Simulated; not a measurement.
The cell is PbGe3Te4 on the sites of rhombohedral GeTe (relaxed group Cm); cell and atoms were relaxed with r2SCAN. Ge is surrounded by 3 Te at 2.83–2.88 Å; Te is surrounded by 3 Ge at 2.86–2.88 Å and 1 Pb at 3.36 Å; Ge is surrounded by 3 Te at 2.80–2.86 Å; Te is surrounded by 2 Ge at 2.80–2.83 Å and 2 Pb at 3.08–3.35 Å; Pb is surrounded by 6 Te at 3.08–3.36 Å; Te is surrounded by 2 Ge at 2.82 Å and 1 Pb at 3.09 Å.

Space group Cm (No. 8). a = 12.489 Å, b = 8.608 Å, c = 4.504 Å, α = 90.00°, β = 93.96°, γ = 90.00°
```json
{"atom": "Ge", "site": "2a", "symmetry": "m", "x": "0.5008", "y": "0.0000", "z": "0.9890"}
{"atom": "Te", "site": "2a", "symmetry": "m", "x": "0.7315", "y": "0.0000", "z": "0.0665"}
{"atom": "Ge", "site": "4b", "symmetry": "1", "x": "0.2581", "y": "0.7549", "z": "0.4738"}
{"atom": "Te", "site": "4b", "symmetry": "1", "x": "0.4823", "y": "0.7652", "z": "0.5491"}
{"atom": "Pb", "site": "2a", "symmetry": "m", "x": "0.9983", "y": "0.0000", "z": "0.0104"}
{"atom": "Te", "site": "2a", "symmetry": "m", "x": "0.2467", "y": "0.0000", "z": "0.0564"}
```

4 runs of the program on this cell differ in the functional (and in the settings that go with it). Levels are in eV from each run's valence top; v1 is the last filled band, c1 the first empty one.

Run A, mean stress -0.3 GPa (compression positive):
```tsv
point	v5	v3	v1	c1	c2	c3
Γ	-1.87	-1.60	-0.35	1.44	1.62	1.86
C	-2.04	-1.50	-0.66	2.07	2.40	2.86
Y₂	-1.91	-1.48	-1.09	2.28	2.31	2.68
M₂	-2.12	-1.43	-0.30	1.54	1.80	2.07
```

Run B, mean stress -0.3 GPa (compression positive):
```tsv
point	v5	v3	v1	c1	c2	c3
Γ	-1.74	-1.48	-0.26	0.92	1.10	1.33
C	-1.90	-1.42	-0.62	1.58	1.90	2.37
Y₂	-1.80	-1.37	-1.00	1.75	1.79	2.15
M₂	-2.01	-1.33	-0.25	1.03	1.28	1.55
```

Run C, mean stress 0.0 GPa (compression positive):
```tsv
point	v5	v3	v1	c1	c2	c3
Γ	-1.63	-1.39	-0.22	0.76	0.92	1.12
C	-1.80	-1.34	-0.59	1.35	1.65	2.11
Y₂	-1.69	-1.30	-0.94	1.52	1.54	1.89
M₂	-1.89	-1.24	-0.22	0.87	1.07	1.27
```

Run D, mean stress +0.8 GPa (compression positive):
```tsv
point	v5	v3	v1	c1	c2	c3
Γ	-1.46	-1.22	-0.22	0.57	0.78	1.01
C	-1.68	-1.21	-0.51	1.21	1.50	1.97
Y₂	-1.52	-1.22	-0.87	1.39	1.44	1.73
M₂	-1.71	-1.07	-0.22	0.69	0.97	1.22
```

**Question.** Match the runs to PBE, r2SCAN, HSE06, PBE0.

**Answer.** A is PBE0, B is HSE06, C is r2SCAN, D is PBE. In order of the gap: PBE 0.57, r2SCAN 0.76, HSE06 0.92, PBE0 1.44 eV. The stress vanishes for r2SCAN, which relaxed the cell.

Simulation only: spin-unpolarised, and no claim that this is the phase found in nature.

Spin-orbit coupling is left out; in compounds of Pb, Bi, Tl or Hg it can lower a gap by up to about 1 eV, split its edges or invert the bands.

The stress of a hybrid is loosely converged in these runs.

The meshes of the hybrids are coarse, so their gaps aren't converged to the digits shown.

Wall time of the runs with 8 atoms in the input: PBE band structure, 38 s; r2SCAN single point, 44 s; PBE relaxation, 2.2 min; HSE06 single point, 3.1 min; PBE0 single point, 3.2 min; r2SCAN relaxation, 5.6 min. They ran on 4 threads of Arm Neoverse V1. Launch command: `dft run input.yaml --threads 4 --pin off --max-ram 6451MiB --backend cpu --events-out ev --progress --plain --runs-dir out`. The times give a sense of scale, and aren't a controlled comparison. The hosts were shared, and the program was a development build.
